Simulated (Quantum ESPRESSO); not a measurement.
Cu3N under changes of volume

One of the cells (13.936 Å³/atom); the others are scaled copies at fixed shape and fractional positions:

```
N Cu
1.0
     3.82000    0.00000    0.00000
     0.00000    3.82000    0.00000
     0.00000    0.00000    3.82000
N Cu
1 3
Direct
  0.00000 0.00000 0.00000
  0.50000 0.00000 0.00000
  0.00000 0.50000 0.00000
  0.00000 0.00000 0.50000
```

The cell was built by a generator and needn't be a form met in nature.

| Property | Result |
| --- | --- |
| Program | Quantum ESPRESSO 7.5 |
| Functional | PBEsol |
| Potentials or basis | GBRV 1.5 PBEsol |
| Cutoff | 762 eV |
| Density cutoff | 6095 eV |
| k mesh | 12 × 12 × 12 |
| Occupations | gaussian, width 0.05 eV |
| Spin | no spin polarisation |

```csv
volume (Å³/atom),energy over the lowest point (meV/atom),pressure (GPa)
13.100,2.98,2.8
13.378,0.00,-0.2
13.657,?,?
13.936,8.13,-5.1
14.214,18.27,-7.2
14.493,31.85,-9.1
14.772,48.51,-10.7
```

Q: What does the run at 13.657 Å³/atom give?

A: Energy over the lowest point 1.89 meV/atom; pressure -2.9 GPa.

Worked out: A Birch-Murnaghan fit of order 3 (a polynomial in V^(-2/3)) to the other rows has its minimum at 13.40 Å³/atom with B0 = V·E''(V) = 134 GPa and B' = 4.6. It gives 1.89 meV/atom at 13.657 Å³/atom, against the run's 1.89, and -dE/dV = -2.4 GPa, against -2.9.

Energies are extrapolated to zero smearing.

Caveats: the run has no spin polarisation (some runs).

Run times: 7 timed runs behind this (PBEsol single point; inputs of 4 atoms) took 4 to 5.6 min of wall time each (median 5 min), on one thread of Intel Xeon Platinum 8375C (Ice Lake). Launch command: `OMP_NUM_THREADS=1 pw.x -in pw.in > pw.out`. The hosts were shared with other jobs, which can slow a run.
